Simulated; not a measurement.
Level of theory: DFT PBE, scalar-relativistic, plane waves, PAW. All cells share a 420 eV cutoff and Γ-centred k meshes spaced at most about 0.3 Å⁻¹ (2π included). No spin polarisation.

These are static total energies at zero pressure.

Two relaxed structures of PdPt₃Se₈:

A. Space group P-1 (No. 2), triclinic, a = 5.751 Å, b = 5.914 Å, c = 9.334 Å, α = 89.6°, β = 89.8°, γ = 90.0°. Pd has 4 Se at 2.45–2.47 Å; Pt on its first site has 4 Se at 2.44–2.45 Å; around Pt on its second site lie 4 Se at 2.45–2.46 Å; Pt on its third site has 4 Se at 2.45–2.46 Å; Se on its first site is surrounded by 2 Pt at 2.45–2.46 Å and 1 Se at 2.45 Å; 3 more sites not described.

B. Space group P2/m (No. 10), monoclinic, a = 6.267 Å, b = 7.501 Å, c = 6.497 Å, β = 90.4°. Pd has 6 Se at 2.53 Å; Pt on a site of symmetry 2/m has 6 Se at 2.53 Å; Pt on a site of symmetry 2 has 6 Se at 2.53 Å; Se on a site of symmetry m has 2 Pt at 2.53 Å and 1 Pd at 2.53 Å; Se on a second site of symmetry m is surrounded by 3 Pt at 2.53 Å; 1 more site not described.

Question: Which form is favoured at zero pressure, and by what margin per atom?

Answer: B is lower, by 66 meV/atom. A has space group P-1 (No. 2), 26.5 Å³/atom and a gap of 1.08 eV on its mesh; B has Pd and Pt ordered on cadmium iodide sites, space group P2/m (No. 10), 25.5 Å³/atom and a gap of 0.48 eV. Counting Se atoms around Pd and Pt (those within 1.25 times the shortest such distance or 1.15 times the sum of covalent radii, 1.27 where that leaves under three), A has Pd 4, Pt 4 and B has Pd 6, Pt 6. A holds Se–Se pairs (shortest 2.43 Å); in B the shortest Se–Se distance is 3.39 Å. Both come from invented guesses.

Weakly bound directions are ill-defined at this level, which has no dispersion term (P-1, P2/m), and this can change margins and order among such cells. Spin–orbit coupling, which can matter for Pt, is left out. Kohn–Sham gaps at this level usually fall short of measured ones. Cells relaxed within their symmetry can be saddle points.
